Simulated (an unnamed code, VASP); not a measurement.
One calculation of GaPH2, two programs

```
Ga P H
1.0
     3.87787    0.00000    0.00000
    -1.93893    3.35833    0.00000
     0.00000    0.00000   32.00000
Ga P H
1 1 2
Direct
  0.33333 0.66667 0.51235
  0.66667 0.33333 0.48789
  0.33333 0.66667 0.56099
  0.66667 0.33333 0.44346
```

The cell was built by a generator and needn't be a form met in nature.

Alike in both runs: functional PBE; dispersion D3(BJ); k mesh 9 × 9 × 1; occupations gaussian, width 0.02 eV; no spin polarisation.

The unnamed code relaxed the structure, and its values are those at the end. VASP's run is a single point on that final structure, the one shown.

|  | VASP | unnamed code |
| --- | --- | --- |
| version | VASP 6.6.1 | unnamed code |
| potentials or method | VASP PAW PBE potentials, release 64 (Ga_d, P, H) | scalar-relativistic, plane waves, PAW |
| plane-wave cutoff (eV) | 520 | 420 |
| valence electrons in the cell | 20 | 20 |

The unnamed code gave:

| Property | Result |
| --- | --- |
| gap on the k mesh at the Fermi level (eV) | 2.49 |
| least direct gap on the mesh (eV) | 2.49 |
| rms of the force components (eV/Å) | 0.000 |

Question: Which values does VASP return?

Answer: gap on the k mesh at the Fermi level (eV): 2.48; least direct gap on the mesh (eV): 2.48; rms of the force components (eV/Å): 0.019.

A hybrid or GW would open this gap; PBE tends to underestimate it.
